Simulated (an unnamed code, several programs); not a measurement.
Ba2SeS as one 4-atom ordering (P4/mmm) on the rocksalt lattice, relaxed with r2SCAN in the unnamed code (plane waves, PAW): it is tetragonal, P4/mmm (No. 123); conventional cell a = 4.624 Å, c = 6.541 Å, 34.97 Å³ an atom. Around S lie 6 Ba at 3.27 Å; around Ba lie 4 Se at 3.27 Å and 2 S at 3.27 Å; around Se lie 6 Ba at 3.27 Å; around Ba lie 4 S at 3.27 Å and 2 Se at 3.27 Å. The cell was then scaled with its shape and fractional coordinates held, which makes it stiffer than a relaxed compression. The structure was generated, not taken from experiment, and needn't be the ground state; spin polarisation is off.

```
V (Å³/atom)  E (meV/atom)
     32.874         18.32
     34.972          0.00
     36.022          3.79
     37.071         14.49
```

Q: Pass a cubic E = c₀ + c₁u + c₂u² + c₃u³, with u = V − 35.235 Å³, through these points.

A: c₀ = 0.23, c₁ = +1.824, c₂ = 3.579, c₃ = -0.1860 (meV and Å³).

Q: Where is the minimum, and what bulk modulus follows?

A: dE/du = 0 at u = -0.250, so V₀ = 34.99 Å³. B = V₀ d²E/dV² = 34.99 × (2c₂ + 6c₃u) = 34.99 × 7.437 = 260 meV/Å³, and 1 meV/Å³ is 0.16022 GPa: 42 GPa. A third-order Birch-Murnaghan fit to all five points gives 34.98 Å³ and 41 GPa.

Q: Predict the energy and the pressure at the withheld volume, 33.923 Å³.

A: With u = -1.312: E ≈ 4.42 meV and P = −dE/dV ≈ +1.37 GPa. The run gives 4.36 meV and, from its stress, +1.36 GPa.

Run times: 5 of the runs behind this (r2SCAN single point; inputs of 4 atoms) took 4.7 to 5.4 s of wall time each (median 4.8 s), on 2 threads of Arm Neoverse V2. Launch command: `dft run input.yaml --threads 2 --pin off --max-ram 2764MiB --backend cpu --events-out ev --progress --plain --runs-dir out`. The hosts were shared with other jobs. The unnamed code was a development build.
